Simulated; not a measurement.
Molecular dynamics on a 1×1×1 supercell (4 atoms) of In2SbAs (ordering on zincblende), relaxed with r2SCAN. Forces come from PBE: a Nosé-Hoover thermostat at fixed volume, 800 K, steps of 3 fs. Classical nuclei, no spin polarisation; a few dozen steps show the first response, not equilibrium. The structure comes from a prototype and may be hypothetical.

```yaml
crystal:
  lattice:
    - [2.2412365797, 1.2939785426, 7.319676638]
    - [-2.2412365797, 1.2939785426, 7.319676638]
    - [0.0, -2.5879570852, 7.319676638]
  atoms:
    - { symbol: As, position: [-0.0003612072, -0.0003612072, -0.0003612072] }
    - { symbol: Sb, position: [0.5005308468, 0.5005308468, 0.5005308468] }
    - { symbol: In, position: [0.6297152501, 0.6297152501, 0.6297152501] }
    - { symbol: In, position: [0.1201151102, 0.1201151102, 0.1201151102] }
kpoints:
  mp_grid: { grid: [4, 4, 4] }
hamiltonian:
  xc: pbe
scf:
  occupations: { method: fermi_dirac, width: 0.069 }
md:
  ensemble: nvt_nose_hoover
  temperature: 800
  timestep: 3.0
  n_steps: 20
  initial_velocities: maxwell_boltzmann
  seed: 8153
```

Command: `dft run input.yaml --threads 4 --pin off --max-ram 3686MiB --backend cpu --events-out ev --progress --plain --runs-dir out`. Wall time 43 s on 4 threads of Arm Neoverse V2, with other jobs on the host; peak host memory 0.55 GiB.

| step | t (fs) | T (K) | free energy F from step 0 (meV/atom) | kinetic energy (meV/atom) | largest force (eV/Å) |
| --- | --- | --- | --- | --- | --- |
| 0 | 0 | 800 | 0.0 | 77.6 | 0.06 |
| 1 | 3 | 789 | 1.0 | 76.5 | 0.24 |
| 2 | 6 | 766 | 3.3 | 74.3 | 0.43 |
| 3 | 9 | 732 | 6.6 | 70.9 | 0.61 |
| 4 | 12 | 687 | 11.0 | 66.6 | 0.78 |
| 5 | 15 | 633 | 16.2 | 61.4 | 0.95 |
| 6 | 18 | 573 | 22.2 | 55.6 | 1.11 |
| 7 | 21 | 508 | 28.5 | 49.3 | 1.26 |
| 8 | 24 | 441 | 35.2 | 42.8 | 1.39 |
| 9 | 27 | 374 | 41.8 | 36.3 | 1.52 |
| 10 | 30 | 310 | 48.1 | 30.1 | 1.63 |
| 11 | 33 | 251 | 54.0 | 24.3 | 1.72 |
| 12 | 36 | 198 | 59.2 | 19.2 | 1.79 |
| 13 | 39 | 154 | 63.7 | 15.0 | 1.84 |
| 14 | 42 | 120 | 67.1 | 11.6 | 1.88 |
| 15 | 45 | 96 | 69.6 | 9.3 | 1.89 |
| 16 | 48 | 83 | 71.0 | 8.0 | 1.88 |
| 17 | 51 | 80 | 71.4 | 7.7 | 1.86 |
| 18 | 54 | 86 | 70.8 | 8.4 | 1.82 |
| 19 | 57 | 102 | 69.5 | 9.9 | 1.77 |
| 20 | 60 | 126 | 67.4 | 12.2 | 1.71 |

The temperature starts at 800 K, is lowest at step 17 (80 K, 51 fs) and ends at 126 K. The thermostat hasn't had time to restore it. The atoms start on their lattice sites with kinetic energy alone, so much of it first passes into potential energy. By the last step the atoms have moved 0.12 Å in the root mean square, the drift of the whole cell taken out, 0.19 Å at most.

Positions (Å) and forces (eV/Å) at step 20:
```
As   0.007   0.027   0.012     0.048  -0.307   0.138
Sb   0.024   0.003  10.887    -0.737   0.054   0.894
In   0.017  -0.035  13.739    -0.056   0.297   0.506
In  -0.047   0.014   2.824     0.745  -0.044  -1.538
```
